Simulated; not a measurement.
The calculation used DFT PBE, scalar-relativistic, plane waves, PAW. All cells share a 420 eV cutoff and Γ-centred k meshes spaced about 0.3 Å⁻¹ or finer (0.25 for metals, 2π included). No spin polarisation.

Temperature and zero-point effects are left out.

Compare these two cells of Cd2Te, each relaxed at this level.

A. Space group R3m (No. 160), trigonal, a = 4.358 Å, c = 15.985 Å. Around Cd on its first site lie 3 Cd at 3.08 Å, 3 Te at 3.09 Å and 1 Cd at 3.55 Å; Cd on its second site has 3 Te at 3.06 Å, 3 Cd at 3.08 Å, 1 Cd at 3.55 Å and 1 Te at 3.58 Å; Te has 6 Cd at 3.06–3.09 Å and 1 Cd at 3.58 Å.

B. Space group P4/nmm (No. 129), tetragonal, a = 4.508 Å, c = 9.891 Å. Cd on its first site is surrounded by 4 Te at 2.94 Å and 4 Cd at 3.19 Å; Cd on its second site is surrounded by 4 Cd at 3.19 Å and 4 Te at 3.80 Å; Te is surrounded by 4 Cd at 2.94 Å.

Question: Which form is favoured at zero pressure, and by what margin per atom?

Answer: B is lower, by 24 meV/atom. A has space group R3m (No. 160), 29.2 Å³/atom and no gap on its mesh; B has space group P4/nmm (No. 129), 33.5 Å³/atom and no gap. Counting Te atoms around Cd (those within 1.25 times the shortest such distance or 1.15 times the sum of covalent radii; a plus sign parts nearer from farther groups; the shortest distance is added where it is long for a bond; a slash parts the counts of unlike sites), A has Cd 3/3+1 and B has Cd 4/4 from 3.8 Å. The lower one is the more open, so pressure narrows the difference. Both come from trial cells of a structure search, whose lowest cell (anti-cadmium iodide type, P-3m1, 28.5 Å³/atom) lies 19 meV/atom below the lower of the two.

For metals, differences of a few meV/atom aren't resolved. Spin–orbit coupling, which can matter for Te, is left out. Cells relaxed within their symmetry can be saddle points. Some structure types and database cells were kept out of the candidates from the start, so a known form may be missing.

The tetragonal form is favoured despite its lower density, and the distances suggest a division of labour between its cadmium sites. One has Te at 2.94 Å, while the other has close contacts only to Cd, its Te lying at a non-bonding 3.80 Å. In the trigonal form both sites share the tellurium, at distances long for a Cd–Te bond. Stronger Cd–Te bonding may therefore explain the preference, though PBE's missing long-range dispersion could also favour the more open cell.

The absence of a gap in either form fits the electron count: Te takes up two electrons per formula unit, and the remaining cadmium valence electrons probably occupy Cd–Cd bonding states of 5s and 5p character.

Pressure favours the trigonal form over the tetragonal one, but the anti-cadmium iodide cell is both lower in energy and denser than either, so moderate compression should not make either the ground state. CdTe is the established compound of this system, and stability of Cd2Te against separation into CdTe and cadmium metal isn't shown.

Cost: 3 of the runs behind this (PBE cell relaxation; inputs of 3 to 6 atoms) took 72 s to 3 min of wall time each, on one thread of Intel Xeon at 2.7 GHz. Launch command: `dft run input.yaml --threads 1 --pin off --max-ram 2560MiB --backend cpu --events-out ev --progress --plain --runs-dir out`. The hosts were shared, and the program was a development build.
